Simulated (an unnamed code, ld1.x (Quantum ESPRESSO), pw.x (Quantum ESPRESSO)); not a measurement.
What a changed setting does to a pw.x run (bcc Au)

Potential: ultrasoft, ld1.x (Quantum ESPRESSO) 7.5, PBE; core [Xe] 4f14, reference 5d10 6s1 6p0; waves: 6s (bound): rcut 1.50, rcutus 2.05 bohr; 6s channel at 2.85 Ry: rcut 1.50, rcutus 2.05 bohr; 6p (bound, empty): rcut 3.40, rcutus 4.00 bohr; 6p channel at 1.72 Ry: rcut 3.40, rcutus 4.00 bohr; 5d (bound): rcut 1.90, rcutus 2.50 bohr; 5d channel at -0.1 Ry: rcut 1.90, rcutus 2.50 bohr; local part: all-electron potential smoothed inside 2.15 bohr (lloc = -1); core correction: a·sin(br)/r model core inside 1.65 bohr; augmentation: PSQ, inside the norm-conserving radii.

The reference run (k-mesh 14³, cutoffs 40/320 Ry, Fermi–Dirac 0.01 Ry, mixing_beta 0.4, conv_thr 1e-9, no spin) gives 1.57 GPa at 18.006 Å³/atom, where all-electron LAPW gives 0.07 GPa. This run, with its own iteration cap, changes k-mesh points per axis to 8.

```
&control
  calculation='scf', prefix='x', pseudo_dir='./', outdir='./tmp', tstress=.true., disk_io='none'
/
&system
  ibrav=0, nat=1, ntyp=1, ecutwfc=40, ecutrho=320, nbnd=13,
  occupations='smearing', smearing='fd', degauss=0.01
/
&electrons
  conv_thr=1e-09, mixing_beta=0.4, electron_maxstep=50
/
ATOMIC_SPECIES
Au 1.0 Au.UPF
CELL_PARAMETERS angstrom
  -1.65114704 1.65114704 1.65114704
  1.65114704 -1.65114704 1.65114704
  1.65114704 1.65114704 -1.65114704
ATOMIC_POSITIONS crystal
Au 0.0000 0.0000 0.0000
K_POINTS automatic
8 8 8 0 0 0
```

```bash
pw.x < Au.scf.in > Au.scf.out
```

Task: How does the run end?

Result: It converges in 9 iterations; the free energy moves by +24.2 meV/atom and the pressure by -0.02 GPa.

```
Message from routine setup:
     using ibrav=0 with symmetry is DISCOURAGED, use correct ibrav instead
     lattice parameter (alat)  =       5.4044  a.u.
     unit-cell volume          =     121.5105 (a.u.)^3
     number of electrons       =        11.00
     number of Kohn-Sham states=           13
     kinetic-energy cutoff     =      40.0000  Ry
     charge density cutoff     =     320.0000  Ry
     scf convergence threshold =      1.0E-09
     Exchange-correlation= PBE
     number of k points=    29  Fermi-Dirac smearing, width (Ry)=  0.0100
     iteration #  1     ecut=    40.00 Ry     beta= 0.40
     total energy              =     -71.24876177 Ry
     estimated scf accuracy    <       0.06321342 Ry
     iteration #  2     ecut=    40.00 Ry     beta= 0.40
     total energy              =     -71.25976764 Ry
     estimated scf accuracy    <       0.00097362 Ry
     iteration #  3     ecut=    40.00 Ry     beta= 0.40
     total energy              =     -71.25995713 Ry
     estimated scf accuracy    <       0.00042587 Ry
     [... 3 iterations left out ...]
     iteration #  7     ecut=    40.00 Ry     beta= 0.40
     total energy              =     -71.25996805 Ry
     estimated scf accuracy    <       0.00000004 Ry
     iteration #  8     ecut=    40.00 Ry     beta= 0.40
     total energy              =     -71.25996804 Ry
     estimated scf accuracy    <       0.00000002 Ry
     iteration #  9     ecut=    40.00 Ry     beta= 0.40
     the Fermi energy is    14.8211 ev
!    total energy              =     -71.25996805 Ry
     estimated scf accuracy    <          8.9E-12 Ry
     smearing contrib. (-TS)   =      -0.00249744 Ry
     The total energy is F=E-TS. E is the sum of the following terms:
     one-electron contribution =       7.13529228 Ry
     hartree contribution      =       8.22939021 Ry
     xc contribution           =     -16.05856228 Ry
     ewald contribution        =     -70.56359081 Ry
     convergence has been achieved in   9 iterations
          total   stress  (Ry/bohr**3)                   (kbar)     P=       15.58
     Message from routine punch:
     Nothing written, as per user request (disk_io='none')
```

The run took about 4.8 s on one core of a shared host (Neoverse-V1, 32 threads, 247 GiB, load 19).
